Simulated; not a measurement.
## Is this TbP structure a true minimum?

The cell was reached from a generator's guess, though it ends in a space group that the part of the Crystallography Open Database at hand lists for this formula.

Method: DFT PBE, scalar-relativistic, plane waves, PAW, and for the lanthanide a 4f-in-core norm-conserving potential. Cutoff 690 eV; k points 14×14×14 on the computed 2-atom cell (Γ-centred); Gaussian smearing, width 0.10 eV; no spin polarisation.

The cell below (2 atoms, space group Fm-3m (No. 225)) is relaxed within its symmetry.

```xyz
2
Lattice="0.0000 2.8447 2.8447 2.8447 0.0000 2.8447 2.8447 2.8447 0.0000" Properties=species:S:1:pos:R:3 pbc="T T T"
Tb    0.0000    0.0000    0.0000
P     2.8447    2.8447    2.8447
```

For the test a repeat of it with 8 atoms (edges 4.02, 6.97, 6.97 Å) was strained at random (σ = 1.5 % a component), the atoms were moved at random (σ = 0.15 Å), and all was relaxed again on a coarse 6×4×4 mesh (in the run’s order of axes) with 0.20 eV smearing, with no symmetry imposed.

**Question.** What happens?

**Answer.** It returns, within 1 meV/atom of the unmoved cell on that mesh and with the same symmetry when read at 0.1 Å. So it is stable against the distortions that fit this cell and that this random move excites. Modes that don't fit the cell aren't tested.

The lanthanide is trivalent by construction, without f bands, f moments or other valences.

Wall-clock times, where recorded: PBE single point (8 atoms), 56 s; PBE cell relaxation (2 runs, 2 to 8 atoms), 43 s to 8.5 min each. They ran on one thread of Intel Xeon Platinum 8259CL (Skylake/Cascade Lake). The times give a sense of scale, and aren't a controlled comparison. The hosts were shared, so the times are rough. The program was a development build.
